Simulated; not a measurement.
Notes on AgSbAu

```
CELL_PARAMETERS angstrom
3.76212 6.28354 0.02713
-3.56986 6.17254 0.01188
0.00899 0.01328 4.50822
ATOMIC_POSITIONS crystal
Ag 0.18108 0.82478 0.55252
Ag 0.72515 0.00515 0.50688
Ag 0.00705 0.26670 0.48615
Sb 0.96614 0.97503 0.00438
Sb 0.36458 0.31293 0.45540
Sb 0.70336 0.62606 0.47189
Au 0.59826 0.43666 0.04332
Au 0.40732 0.00168 0.91269
Au 0.99505 0.56840 0.01901
```

Method: a composed functional ({exchange: {rpbe: 0.28, pbe: 0.72}, correlation: lyp}), no spin polarisation; PAW, plane waves to 420 eV, 3×3×4 Γ-centred mesh, fermi-dirac occupations (width 0.1 eV), atoms fixed.

**At the Fermi level.** It is a metal, with about 5.2 states/eV a cell as the mean within 0.25 eV of the Fermi level, mostly Sb p (60 %).
**Forces.** The largest is on Sb6: 2.80 eV/Å, components (-2.74, -0.14, 0.56). It makes 163° with the line to a nearest neighbour, Ag3 at 2.45 Å, pointing away from it.
**Contacts.** Ag–Sb at 2.45 Å: least valence density 0.56 e/Å³ and ELF 0.34 there. Sb–Au at 2.68 Å: least valence density 0.43 e/Å³ and ELF 0.40 there. Ag–Ag at 2.78 Å: least valence density 0.25 e/Å³ and ELF 0.17 there. These are pseudo-fields; inside the PAW spheres they differ from the all-electron ones.
**Stress.** The pressure is 10.2 GPa (compression positive), so with the atoms held at these fractions the cell would first expand; the forces are large, so a full relaxation may end otherwise. The principal stresses 6.5, 8.0, 16.0 GPa differ, so its shape would change too.
**Charges.** Bader charges in e: Ag -0.06 to -0.02, Sb +0.34 to +0.52, Au -0.42 to -0.34. In the mean Sb gives up most and Au takes most.

Origin: a known structure type with other elements, at an estimated volume, so it need not be a known compound. Caveats: the k mesh is coarse if the cell is a metal; atoms or cell far from equilibrium; forces of this functional can be a tenth off on these datasets.

Time and hardware: the run behind this (9 atoms in its input) took 2.3 min of wall time on one thread (processor not recorded). The program was a development build.
